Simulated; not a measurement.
# RaS (Fm-3m, relaxed from a CuPt start): response to moved atoms and strain

How does RaS (Fm-3m, relaxed from a CuPt start) push back when it is distorted? Each run changes the relaxed cell in one way. The start comes from a prototype table, not from a measured structure.

Program: an electronic-structure code. Level of theory: DFT PBE, scalar-relativistic, plane waves, PAW. These are calculated values, not measurements.

3 further runs of the same task are left out: 3 that didn't finish.

### Step 1. Starting point

The structure is cubic, space group Fm-3m (No. 225). The conventional cell has a = 6.626 Å, b = 6.626 Å, c = 6.626 Å, α = 90.00°, β = 90.00°, γ = 90.00°. Around Ra (site symmetry m-3m) lie 6 S at 3.31 Å. S (site symmetry m-3m) has 6 Ra at 3.31 Å as nearest neighbours.

Coordinates:

```cif
data_structure
_symmetry_space_group_name_H-M 'Fm-3m'
_symmetry_Int_Tables_number 225
_cell_length_a 6.6260
_cell_length_b 6.6260
_cell_length_c 6.6260
_cell_angle_alpha 90.000
_cell_angle_beta 90.000
_cell_angle_gamma 90.000
_cell_volume 290.90
loop_
_atom_site_label
_atom_site_type_symbol
_atom_site_symmetry_multiplicity
_atom_site_Wyckoff_symbol
_atom_site_fract_x
_atom_site_fract_y
_atom_site_fract_z
_atom_site_occupancy
Ra1 Ra 4 b 0.00000 0.00000 0.50000 1
S1 S 4 a 0.00000 0.00000 0.00000 1
```

An earlier run at PBE left this cell at 36.362 Å³/atom and 0.00 GPa (6×6×6 mesh).

The changes: atom 1 (Ra) moved 0.12 Å along x; atom 1 (Ra) moved 0.2 Å along y; strain e3 = +0.03, atoms carried along; strain e6 = +0.03, atoms carried along; all atoms moved at random (σ = 0.03 Å), cell strained at random (1 %); all atoms moved at random (σ = 0.15 Å), cell strained at random (1 %).

### Step 2. Atom 1 (Ra) moved 0.12 Å along x

input.yaml reads:

```yaml
crystal:
  lattice:
    - [2.3412061728, 1.3516960142, 3.8301322086]
    - [-2.3412061728, 1.3516960142, 3.8301322086]
    - [0.0, -2.7033920281, 3.8301322087]
  atoms:
    - { symbol: Ra, position: [0.5256278156, 0.4743721844, 0.5] }
    - { symbol: S, position: [0.0, 0.0, 0.0] }
basis:
  ecutwfc: 600
  ecutrho_ratio: 5
kpoints:
  mp_grid: { grid: [6, 6, 6] }
hamiltonian:
  xc: pbe
scf:
  occupations: { method: gaussian, width: 0.05 }
output:
  forces: true
  stress: true
  eigenvalues: true
  write_density: true
  write_potential: true
  elf: true
  volumetric_format: npy
```

Launch:

```bash
$ dft run input.yaml --threads 2 --pin off --max-ram 3072MiB --backend cpu --events-out ev --progress --plain --runs-dir out
```

The program printed, cut to the lines that bear on the results:

```text
Warning: RAYON_NUM_THREADS=2 ignored (pool sized by the plan → 2); use --threads N
[...]
Pseudopotentials: kind: paw
Pseudopotential: Ra, paw, valence charge 20, recommended cutoff 540 eV (normal), Ra.paw
Pseudopotential: S, paw, valence charge 6, recommended cutoff 420 eV (normal), S.paw
Functional definition: PBE
[...]
Crystal: 2 atoms, lattice volume = 72.725 Å³
Basis set: ecut = 600 eV, 2421 PW (Γ), exchange–correlation on 90×90×90 points (8 copies of the dense FFT grid, shifted against one another)
Bands: 17, of which v1, the nominal top of the filled ones, is band 13 counted from 1 (12 counted from 0)
Symmetry: 2 space group operations
Space group: C2 (ITA 5), of the structure as read, at distance tolerance 4.2e-5 Å
k-points: 68 of 216 (time reversal used)
[...]
SCF iter   1: F=—  HF=-16264.354980 eV  |F-HF|=—  |Δ(HF+E_count)|=         —  Δρ=2.36e-2  dr2=6.88e-1  ethr=3.10e-3  ⟨swp⟩=7.6  Hψ=7409  notcnv=0
[...]
SCF iter   8: F=-16264.167205 eV  HF=-16264.167205 eV  |F-HF|=2.24e-8  |Δ(HF+E_count)|=   1.20e-7  Δρ=5.42e-6  dr2=3.82e-8  ethr=3.85e-10  ⟨swp⟩=11.9  Hψ=9759  notcnv=0
[...]
SCF converged after 8 iterations
Free energy (F): -16264.167205 eV
[...]
E sigma→0 (E₀):  -16264.167205 eV
Fermi energy:    8.087782 eV
[...]
--- Forces (eV/Å), atoms counted from 1 ---
  atom   1  Ra    -0.19112950     0.00000000     0.00000000
  atom   2  S      0.19125336     0.00000000     0.00000000
[...]
--- Stress (GPa, compression-positive) ---
        0.179215       0.000000       0.000000
        0.000000       0.062196      -0.134511
        0.000000      -0.134511       0.098547
  P = ⅓ Tr σ = 0.1133 GPa (1.133 kbar)
--- Band table (eV; the first three rows and the last of 68) ---
  k-point 0: bands = ["-55.0707", "-55.0700", "-55.0698", "-55.0631", "-55.0626", "-21.0919", "-3.3469", "-2.7054", "-2.7017", "-2.6785", "6.8294", "6.8322", "6.8348", "9.7170", "11.0987", "11.1343", "11.1463"]
[...]
```

Run time: 13 s. Hardware: 2 threads of AMD EPYC 7R43 (Zen 3), shared host; peak memory 0.56 GiB.

Read off: volume 36.362 Å³/atom, pressure 0.11 GPa, mesh gap 2.47 eV.

Forces on the atoms, as numbers:

| atom | x (eV/Å) | y (eV/Å) | z (eV/Å) |
| --- | --- | --- | --- |
| Ra1 | -0.191 | 0.000 | 0.000 |
| S2 | 0.191 | 0.000 | 0.000 |

The maps below are laid out on this run's own conventional cell (a, b, c = 4.688, 6.626, 4.682 Å).

Density in a lattice plane of the grid's cell (edges 4.69 and 4.68 Å, at 0.000 of the third edge), which holds Ra and S.

Ten even steps from '0' (-0.03 e/Å³) to '9' (27.94 e/Å³):
```
000000000000000000000000
000000000000000000000000
000000000000000000000000
000000000000000000000000
000000000000000000000000
000000000000000000000000
000000000011211000000000
000000000123232100000000
000000000133933100000000
000000000133833100000000
000000000123232100000000
000000000011211000000000
000000000000000000000000
000000000000000000000000
000000000000000000000000
000000000000000000000000
000000000000000000000000
000000000000000000000000
000000000000000000000000
000000000000000000000000
```
Columns run along the first of these edges and rows up along the second, over one cell in 24 and 20 even steps from the bottom left corner. Atoms in the plane (fractional): Ra at (0.50, 0.53), S at (0.00, 0.00).

ELF in the same plane.

Values, 12 rows by 12 columns:
```
0.39 0.72 0.86 0.74 0.27 0.06 0.04 0.06 0.27 0.74 0.86 0.72
0.86 0.86 0.79 0.38 0.11 0.22 0.37 0.22 0.11 0.38 0.79 0.86
0.81 0.76 0.40 0.14 0.40 0.69 0.73 0.69 0.40 0.14 0.40 0.76
0.54 0.33 0.11 0.36 0.69 0.64 0.53 0.64 0.69 0.36 0.11 0.33
0.10 0.06 0.13 0.65 0.68 0.17 0.00 0.17 0.68 0.65 0.13 0.06
0.03 0.03 0.20 0.70 0.67 0.07 0.00 0.07 0.67 0.70 0.20 0.03
0.11 0.06 0.10 0.59 0.71 0.49 0.23 0.49 0.71 0.59 0.10 0.06
0.55 0.36 0.11 0.21 0.65 0.72 0.71 0.72 0.65 0.21 0.11 0.36
0.81 0.77 0.50 0.13 0.18 0.50 0.62 0.50 0.18 0.13 0.50 0.77
0.86 0.87 0.82 0.52 0.12 0.07 0.10 0.07 0.12 0.52 0.82 0.87
0.39 0.72 0.87 0.78 0.41 0.07 0.03 0.07 0.41 0.78 0.87 0.72
0.02 0.39 0.86 0.81 0.53 0.10 0.03 0.10 0.53 0.81 0.86 0.39
```
Columns run along the first of these edges and rows up along the second, over one cell in 12 and 12 even steps from the bottom left corner. Atoms in the plane (fractional): Ra at (0.50, 0.53), S at (0.00, 0.00).

Both are smooth fields of the valence electrons: close to the nuclei they are not physical.

The highest ELF values outside the cores: 0.87 in the shell around S, 0.9 Å from S.

### Step 3. Atom 1 (Ra) moved 0.2 Å along y

Edit input.yaml of step 2 so:

```diff
@@ -6,3 +6,3 @@
   atoms:
-    - { symbol: Ra, position: [0.5256278156, 0.4743721844, 0.5] }
+    - { symbol: Ra, position: [0.524660377, 0.524660377, 0.4506792459] }
     - { symbol: S, position: [0.0, 0.0, 0.0] }
@@ -21,5 +21 @@
   eigenvalues: true
-  write_density: true
-  write_potential: true
-  elf: true
-  volumetric_format: npy
```

Launch:

```bash
$ dft run input.yaml --threads 2 --pin off --max-ram 3072MiB --backend cpu --events-out ev --progress --plain --runs-dir out
```

The program printed, cut to the lines that bear on the results:

```text
Warning: RAYON_NUM_THREADS=2 ignored (pool sized by the plan → 2); use --threads N
[...]
[... 4 set-up lines as earlier in the session ...]
[...]
Crystal: 2 atoms, lattice volume = 72.725 Å³
Basis set: ecut = 600 eV, 2421 PW (Γ), exchange–correlation on 90×90×90 points (8 copies of the dense FFT grid, shifted against one another)
Bands: 17, of which v1, the nominal top of the filled ones, is band 13 counted from 1 (12 counted from 0)
[... 1 set-up line as earlier in the session ...]
Space group: Cm (ITA 8), of the structure as read, at distance tolerance 4.2e-5 Å
k-points: 68 of 216 (time reversal used)
[...]
SCF iter   1: F=—  HF=-16264.338988 eV  |F-HF|=—  |Δ(HF+E_count)|=         —  Δρ=2.37e-2  dr2=7.01e-1  ethr=3.10e-3  ⟨swp⟩=7.6  Hψ=7415  notcnv=0
[...]
SCF iter   8: F=-16264.146396 eV  HF=-16264.146396 eV  |F-HF|=6.58e-9  |Δ(HF+E_count)|=   1.34e-7  Δρ=4.85e-6  dr2=2.32e-8  ethr=3.85e-10  ⟨swp⟩=7.0  Hψ=6541  notcnv=0
[...]
SCF converged after 8 iterations
Free energy (F): -16264.146396 eV
[...]
E sigma→0 (E₀):  -16264.146396 eV
Fermi energy:    8.096540 eV
[...]
--- Forces (eV/Å), atoms counted from 1 ---
  atom   1  Ra     0.00000000    -0.33134981    -0.01704597
  atom   2  S      0.00000000     0.33148704     0.01705856
[...]
--- Stress (GPa, compression-positive) ---
        0.138500       0.000000       0.000000
        0.000000       0.464181       0.377122
        0.000000       0.377122       0.350788
  P = ⅓ Tr σ = 0.3178 GPa (3.178 kbar)
--- Band table (eV; the first three rows and the last of 68) ---
  k-point 0: bands = ["-55.0611", "-55.0593", "-55.0589", "-55.0529", "-55.0516", "-21.0842", "-3.3942", "-2.7023", "-2.6980", "-2.6363", "6.7937", "6.7998", "6.8084", "9.7096", "11.1037", "11.1563", "11.2167"]
[...]
```

Wall time 9.2 s (2 threads of AMD EPYC 7R43 (Zen 3), shared host); peak memory 0.57 GiB.

This gives: volume 36.362 Å³/atom, pressure 0.32 GPa, gap on the mesh 2.49 eV.

Forces on the atoms, as numbers:

| atom | x (eV/Å) | y (eV/Å) | z (eV/Å) |
| --- | --- | --- | --- |
| Ra1 | 0.000 | -0.331 | -0.017 |
| S2 | 0.000 | 0.331 | 0.017 |

### Step 4. Strain e3 = +0.03, atoms carried along

input.yaml reads:

```yaml
crystal:
  lattice:
    - [2.3412061728, 1.3516960142, 3.9450361749]
    - [-2.3412061728, 1.3516960142, 3.9450361749]
    - [0.0, -2.7033920281, 3.945036175]
  atoms:
    - { symbol: Ra, position: [0.5, 0.5, 0.5] }
    - { symbol: S, position: [0.0, 0.0, 0.0] }
basis:
  ecutwfc: 600
  ecutrho_ratio: 5
kpoints:
  mp_grid: { grid: [6, 6, 6] }
hamiltonian:
  xc: pbe
scf:
  occupations: { method: gaussian, width: 0.05 }
output:
  forces: true
  stress: true
  eigenvalues: true
```

Launch:

```bash
$ dft run input.yaml --threads 2 --pin off --max-ram 3072MiB --backend cpu --events-out ev --progress --plain --runs-dir out
```

The program printed, cut to the lines that bear on the results:

```text
Warning: RAYON_NUM_THREADS=2 ignored (pool sized by the plan → 2); use --threads N
[...]
[... 4 set-up lines as earlier in the session ...]
[...]
Crystal: 2 atoms, lattice volume = 74.907 Å³
Basis set: ecut = 600 eV, 2517 PW (Γ), exchange–correlation on 90×90×90 points (8 copies of the dense FFT grid, shifted against one another)
Bands: 17, of which v1, the nominal top of the filled ones, is band 13 counted from 1 (12 counted from 0)
Symmetry: 12 space group operations
Space group: R-3m (ITA 166), of the structure as read, at distance tolerance 4.2e-5 Å
k-points: 32 of 216
[...]
SCF iter   1: F=—  HF=-16264.348311 eV  |F-HF|=—  |Δ(HF+E_count)|=         —  Δρ=2.32e-2  dr2=6.83e-1  ethr=3.10e-3  ⟨swp⟩=7.4  Hψ=3433  notcnv=0
[...]
SCF iter   7: F=-16264.165833 eV  HF=-16264.165833 eV  |F-HF|=2.76e-8  |Δ(HF+E_count)|=   1.52e-7  Δρ=6.57e-6  dr2=5.67e-8  ethr=3.85e-10  ⟨swp⟩=8.9  Hψ=3473  notcnv=0
[...]
SCF converged after 7 iterations
Free energy (F): -16264.165833 eV
[...]
E sigma→0 (E₀):  -16264.165833 eV
Fermi energy:    7.799688 eV
[...]
--- Forces (eV/Å), atoms counted from 1 ---
  atom   1  Ra    -0.00000000     0.00000000     0.00000000
  atom   2  S     -0.00000000    -0.00000000     0.00000000
[...]
--- Stress (GPa, compression-positive) ---
       -0.710302       0.000000      -0.000000
       -0.000000      -0.710302      -0.000000
        0.000000      -0.000000      -1.817762
  P = ⅓ Tr σ = -1.0795 GPa (-10.795 kbar)
--- Band table (eV; the first three rows and the last of 32) ---
  k-point 0: bands = ["-55.5062", "-55.5062", "-55.5017", "-55.4966", "-55.4966", "-21.5069", "-3.5768", "-3.1186", "-3.1093", "-3.1093", "6.5133", "6.5754", "6.5754", "9.2816", "10.6358", "10.8717", "10.8717"]
[...]
```

Run time: 2.8 s. Hardware: 2 threads of AMD EPYC 7R43 (Zen 3), shared host; peak memory 0.56 GiB.

Result: volume 37.453 Å³/atom, pressure -1.08 GPa, mesh gap 2.45 eV.

### Step 5. Strain e6 = +0.03, atoms carried along

Edit input.yaml of step 4 so:

```diff
@@ -2,5 +2,5 @@
   lattice:
-    - [2.3412061728, 1.3516960142, 3.9450361749]
-    - [-2.3412061728, 1.3516960142, 3.9450361749]
-    - [0.0, -2.7033920281, 3.945036175]
+    - [2.361481613, 1.3868141068, 3.8301322086]
+    - [-2.3209307326, 1.3165779216, 3.8301322086]
+    - [-0.0405508804, -2.7033920281, 3.8301322087]
   atoms:
```

Launch:

```bash
$ dft run input.yaml --threads 2 --pin off --max-ram 3072MiB --backend cpu --events-out ev --progress --plain --runs-dir out
```

The program printed, cut to the lines that bear on the results:

```text
Warning: RAYON_NUM_THREADS=2 ignored (pool sized by the plan → 2); use --threads N
[...]
[... 4 set-up lines as earlier in the session ...]
[...]
Crystal: 2 atoms, lattice volume = 72.709 Å³
Basis set: ecut = 600 eV, 2429 PW (Γ), exchange–correlation on 90×90×90 points (8 copies of the dense FFT grid, shifted against one another)
Bands: 17, of which v1, the nominal top of the filled ones, is band 13 counted from 1 (12 counted from 0)
[... 1 set-up line as earlier in the session ...]
Space group: P-1 (ITA 2), of the structure as read, at distance tolerance 4.2e-5 Å
k-points: 112 of 216
[...]
SCF iter   1: F=—  HF=-16264.359401 eV  |F-HF|=—  |Δ(HF+E_count)|=         —  Δρ=2.35e-2  dr2=6.82e-1  ethr=3.10e-3  ⟨swp⟩=7.8  Hψ=12359  notcnv=0
[...]
SCF iter   7: F=-16264.174075 eV  HF=-16264.174075 eV  |F-HF|=2.17e-8  |Δ(HF+E_count)|=   4.98e-8  Δρ=6.01e-6  dr2=4.50e-8  ethr=3.85e-10  ⟨swp⟩=8.9  Hψ=12131  notcnv=0
[...]
SCF converged after 7 iterations
Free energy (F): -16264.174075 eV
[...]
E sigma→0 (E₀):  -16264.174075 eV
Fermi energy:    8.092943 eV
[...]
--- Forces (eV/Å), atoms counted from 1 ---
  atom   1  Ra     0.00000000     0.00000000     0.00000000
  atom   2  S      0.00000000     0.00000000     0.00000000
[...]
--- Stress (GPa, compression-positive) ---
        0.036046      -0.656306       0.244326
       -0.656306       0.041059      -0.020269
        0.244326      -0.020269      -0.014258
  P = ⅓ Tr σ = 0.0209 GPa (0.209 kbar)
--- Band table (eV; the first three rows and the last of 112) ---
  k-point 0: bands = ["-55.0764", "-55.0737", "-55.0717", "-55.0681", "-55.0637", "-21.0943", "-3.3147", "-2.7089", "-2.7034", "-2.6983", "6.8205", "6.8531", "6.8921", "9.7155", "10.9996", "11.0962", "11.2418"]
[...]
```

Run time: 8.5 s. Hardware: 2 threads of AMD EPYC 7R43 (Zen 3), shared host; peak memory 0.67 GiB.

In short: volume 36.354 Å³/atom, pressure 0.02 GPa, mesh gap 2.39 eV.

### Step 6. All atoms moved at random (σ = 0.03 Å), cell strained at random (1 %)

input.yaml reads:

```yaml
crystal:
  lattice:
    - [2.3601357414, 1.4741115867, 3.8894382485]
    - [-2.292910391, 1.4046110289, 3.872873604]
    - [-0.0265765735, -2.671431867, 3.8080007288]
  atoms:
    - { symbol: Ra, position: [0.4965051941, 0.5049559656, 0.4951627395] }
    - { symbol: S, position: [0.0034948059, -0.0049559656, 0.0048372605] }
basis:
  ecutwfc: 600
  ecutrho_ratio: 5
kpoints:
  mp_grid: { grid: [6, 6, 6] }
hamiltonian:
  xc: pbe
scf:
  occupations: { method: gaussian, width: 0.05 }
output:
  forces: true
  stress: true
  eigenvalues: true
```

Launch:

```bash
$ dft run input.yaml --threads 2 --pin off --max-ram 3072MiB --backend cpu --events-out ev --progress --plain --runs-dir out
```

The program printed, cut to the lines that bear on the results:

```text
Warning: RAYON_NUM_THREADS=2 ignored (pool sized by the plan → 2); use --threads N
[...]
[... 4 set-up lines as earlier in the session ...]
[...]
Crystal: 2 atoms, lattice volume = 73.731 Å³
Basis set: ecut = 600 eV, 2481 PW (Γ), exchange–correlation on 90×90×90 points (8 copies of the dense FFT grid, shifted against one another)
Bands: 17, of which v1, the nominal top of the filled ones, is band 13 counted from 1 (12 counted from 0)
Symmetry: 1 space group operations
Space group: P1 (ITA 1), of the structure as read, at distance tolerance 4.2e-5 Å
k-points: 112 of 216 (time reversal used)
[...]
SCF iter   1: F=—  HF=-16264.345747 eV  |F-HF|=—  |Δ(HF+E_count)|=         —  Δρ=2.34e-2  dr2=6.89e-1  ethr=3.10e-3  ⟨swp⟩=7.8  Hψ=12294  notcnv=0
[...]
SCF iter   8: F=-16264.158521 eV  HF=-16264.158521 eV  |F-HF|=3.53e-8  |Δ(HF+E_count)|=   8.66e-8  Δρ=5.55e-6  dr2=5.08e-8  ethr=3.85e-10  ⟨swp⟩=7.2  Hψ=11318  notcnv=0
[...]
SCF converged after 8 iterations
Free energy (F): -16264.158521 eV
[...]
E sigma→0 (E₀):  -16264.158521 eV
Fermi energy:    7.971191 eV
[...]
--- Forces (eV/Å), atoms counted from 1 ---
  atom   1  Ra     0.08003967    -0.05041171     0.06061553
  atom   2  S     -0.08008168     0.05042750    -0.06065424
[...]
--- Stress (GPa, compression-positive) ---
        0.304562      -0.631055       0.119507
       -0.631055      -0.946690      -1.031468
        0.119507      -1.031468      -0.464403
  P = ⅓ Tr σ = -0.3688 GPa (-3.688 kbar)
--- Band table (eV; the first three rows and the last of 112) ---
  k-point 0: bands = ["-55.2731", "-55.2706", "-55.2669", "-55.2627", "-55.2550", "-21.2826", "-3.4505", "-2.8967", "-2.8906", "-2.8857", "6.6403", "6.7234", "6.7694", "9.4929", "10.7658", "11.0177", "11.1265"]
[...]
```

Wall time 13 s (2 threads of AMD EPYC 7R43 (Zen 3), shared host); peak memory 0.65 GiB.

In short: volume 36.865 Å³/atom, pressure -0.37 GPa, mesh gap 2.36 eV.

Forces on the atoms, as numbers:

| atom | x (eV/Å) | y (eV/Å) | z (eV/Å) |
| --- | --- | --- | --- |
| Ra1 | 0.080 | -0.050 | 0.061 |
| S2 | -0.080 | 0.050 | -0.061 |

### Step 7. All atoms moved at random (σ = 0.15 Å), cell strained at random (1 %)

input.yaml reads:

```yaml
crystal:
  lattice:
    - [2.3599015236, 1.3393380752, 3.868036061]
    - [-2.3374996584, 1.2896456014, 3.871879723]
    - [-0.031834012, -2.7265201051, 3.9043795765]
  atoms:
    - { symbol: Ra, position: [0.4891061816, 0.5052475469, 0.4851181916] }
    - { symbol: S, position: [0.0108938184, -0.0052475469, 0.0148818084] }
basis:
  ecutwfc: 600
  ecutrho_ratio: 5
kpoints:
  mp_grid: { grid: [6, 6, 6] }
hamiltonian:
  xc: pbe
scf:
  occupations: { method: gaussian, width: 0.05 }
output:
  forces: true
  stress: true
  eigenvalues: true
```

Launch:

```bash
$ dft run input.yaml --threads 2 --pin off --max-ram 3072MiB --backend cpu --events-out ev --progress --plain --runs-dir out
```

The program printed, cut to the lines that bear on the results:

```text
Warning: RAYON_NUM_THREADS=2 ignored (pool sized by the plan → 2); use --threads N
[...]
[... 4 set-up lines as earlier in the session ...]
[...]
Crystal: 2 atoms, lattice volume = 73.665 Å³
Basis set: ecut = 600 eV, 2467 PW (Γ), exchange–correlation on 90×90×90 points (8 copies of the dense FFT grid, shifted against one another)
Bands: 17, of which v1, the nominal top of the filled ones, is band 13 counted from 1 (12 counted from 0)
[... 2 set-up lines as earlier in the session ...]
k-points: 112 of 216 (time reversal used)
[...]
SCF iter   1: F=—  HF=-16264.335796 eV  |F-HF|=—  |Δ(HF+E_count)|=         —  Δρ=2.36e-2  dr2=7.02e-1  ethr=3.10e-3  ⟨swp⟩=7.7  Hψ=12272  notcnv=0
[...]
SCF iter   8: F=-16264.144017 eV  HF=-16264.144017 eV  |F-HF|=8.37e-9  |Δ(HF+E_count)|=   1.33e-7  Δρ=4.95e-6  dr2=2.67e-8  ethr=3.85e-10  ⟨swp⟩=7.1  Hψ=11304  notcnv=0
[...]
SCF converged after 8 iterations
Free energy (F): -16264.144017 eV
[...]
E sigma→0 (E₀):  -16264.144017 eV
Fermi energy:    7.970135 eV
[...]
--- Forces (eV/Å), atoms counted from 1 ---
  atom   1  Ra     0.15593900    -0.09091884     0.24927328
  atom   2  S     -0.15599651     0.09093685    -0.24938466
[...]
--- Stress (GPa, compression-positive) ---
       -0.056712      -0.691290       0.509348
       -0.691290       0.103123       0.244216
        0.509348       0.244217      -0.549876
  P = ⅓ Tr σ = -0.1678 GPa (-1.678 kbar)
--- Band table (eV; the first three rows and the last of 112) ---
  k-point 0: bands = ["-55.2484", "-55.2464", "-55.2436", "-55.2410", "-55.2353", "-21.2626", "-3.5089", "-2.8753", "-2.8723", "-2.8180", "6.6371", "6.6760", "6.7173", "9.5151", "10.9380", "10.9733", "11.1398"]
[...]
```

Run time: 16 s. Hardware: 2 threads of AMD EPYC 7R43 (Zen 3), shared host; peak memory 0.64 GiB.

Read off: volume 36.832 Å³/atom, pressure -0.17 GPa, mesh gap 2.46 eV.

Forces on the atoms, as numbers:

| atom | x (eV/Å) | y (eV/Å) | z (eV/Å) |
| --- | --- | --- | --- |
| Ra1 | 0.156 | -0.091 | 0.249 |
| S2 | -0.156 | 0.091 | -0.249 |

### Step 8. Results

| change | change of free energy (meV/atom) | largest force (eV/Å) | largest change of stress (GPa) |
| --- | --- | --- | --- |
| atom 1 (Ra) moved 0.12 Å along x | 5.67 | 0.191 | 0.16 |
| atom 1 (Ra) moved 0.2 Å along y | 16.08 | 0.332 | 0.44 |
| strain e3 = +0.03, atoms carried along | 6.36 | 0.000 | 1.78 |
| strain e6 = +0.03, atoms carried along | 2.24 | 0.000 | 0.66 |
| all atoms moved at random (σ = 0.03 Å), cell strained at random (1 %) | 10.01 | 0.112 | 1.03 |
| all atoms moved at random (σ = 0.15 Å), cell strained at random (1 %) | 17.27 | 0.308 | 0.69 |

Moving atom 1 by 0.12 Å meets a restoring force of 0.191 eV/Å along the move, a force constant of about 1.6 eV/Å². Moving atom 1 by 0.20 Å meets a restoring force of 0.331 eV/Å along the move, a force constant of about 1.7 eV/Å². The strain e3 = +0.03 changes that stress component by -1.78 GPa (compression positive), a ratio of 59 GPa; that is a secant over a finite strain with the atoms carried along, not the elastic constant. The strain e6 = +0.03 changes that stress component by -0.66 GPa (compression positive), a ratio of 22 GPa; that is a secant over a finite strain with the atoms carried along, not the elastic constant. No change lowers the energy by more than 0.5 meV/atom; other distortions weren't tried. Spin–orbit coupling is left out, though the cell holds Ra; in elements this heavy it can shift levels and gaps by tenths of an eV.

These are semilocal Kohn-Sham gaps, which aren't the measured quantity. Such gaps usually fall short of the measured ones.
